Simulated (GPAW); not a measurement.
Crystal: EuN.

```
Eu N
1.0
     0.00000    2.50700    2.50700
     2.50700    0.00000    2.50700
     2.50700    2.50700    0.00000
Eu N
1 1
Direct
  0.50000 0.50000 0.50000
  0.00000 0.00000 0.00000
```

The cell comes from a database or a generator and needn't be the stable form of this composition.

Base run:

* Program: GPAW 26.7.0
* Functional: PBE
* Potentials or basis: GPAW PAW data sets (gpaw-data 1.2.1)
* Cutoff: 600 eV
* Basis: pw
* k mesh: 7 × 7 × 7
* Occupations: gaussian, width 0.05 eV
* Spin: no spin polarisation
* Hubbard terms: Eu f U = 6 eV

Its results: band gap on the k mesh 0.52 eV, direct; pressure -4.1 GPa.

Task: The run is repeated on the same cell with these changes: spin from no spin polarisation to collinear spin, ferromagnetic start; hubbard terms from Eu f U = 6 eV to Eu f U = 2.5 eV. What comes out?

Result: Band gap on the k mesh none (metal or under the smearing width); pressure 2.0 GPa; net moment 6.00 μB per cell; site moments Eu +6.27; N -0.20 μB.

Several settings changed at once, so the effect can't be laid on one alone.

Caveats: the cutoff is short for stress and forces, so pressures can be off by a GPa or more; one-centre terms of the f shell are cut off; spin-orbit coupling is left out, which moves the levels of the heavy elements; an odd mesh through Γ misses points on the zone boundary, where band edges often lie (some runs); a cell with one magnetic atom can't hold antiferromagnetic order, which such compounds often take (some runs).

Timing: of two timed runs behind this (inputs of 2 atoms), the shorter took 15 s of wall time and the longer 35 s, on one thread of Intel Xeon 6975P-C (Granite Rapids) or Intel Xeon Platinum 8559C (Emerald Rapids). The hosts were shared, so the times are rough.
